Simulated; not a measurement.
An input (plane waves, PAW) for ThCr2Si2-type YIr2Si2 that has something wrong with it:

```yaml
crystal:
  lattice:
    - [-2.0404133846, 2.0404133846, 4.9874973216]
    - [2.0404133846, -2.0404133846, 4.9874973216]
    - [2.0404133846, 2.0404133846, -4.9874973216]
  atoms:
    - { symbol: "Y", position: [0.0, 0.0, 0.0] }
    - { symbol: Ir, position: [0.75, 0.25, 0.5] }
    - { symbol: Ir, position: [0.25, 0.75, 0.5] }
    - { symbol: Si, position: [0.3784011143, 0.3784011143, 0.0] }
    - { symbol: Si, position: [0.6215988857, 0.6215988857, 0.0] }
basis:
  ecutwfc: 420
  ecutrho_ratio: 4
kpoints:
  mp_grid: { grid: [10, 10, 10], kspacing: 0.3 }
hamiltonian:
  xc: pbe
scf:
  occupations: { method: gaussian, width: 0.05 }
  max_iter: 60
output:
  forces: true
  stress: true
```

Launched as:
```sh
dft run input.yaml --threads 4 --pin off --max-ram 7168MiB --backend cpu --events-out ev --progress --plain --runs-dir out
```

Task: What is wrong with it?

Result: Both a mesh and a spacing. Against the sound input: kpoints.mp_grid.kspacing: 0.3 (the cap on iterations is only a precaution).

What the program printed:

```
Error: invalid value for `kpoints.mp_grid.kspacing`: mutually exclusive with `grid` — set one or the other
```

The input was refused before any iteration. Cost: 0.05 s on 4 threads of Arm Neoverse V2, with other jobs on the host, peak memory 0.08 GiB. The run before the change (PBE, 420 eV, 10×10×10 mesh) gave:

```tsv
run	P (GPa)	gap on the mesh (eV)	cell moment (μB)	largest force component (eV/Å)
sound	0.0	metal	–	0.002
```

The compound is reported in the structure type of the start.

Of that run: The cell is a metal with an odd number of electrons, and spin polarisation wasn't tried.
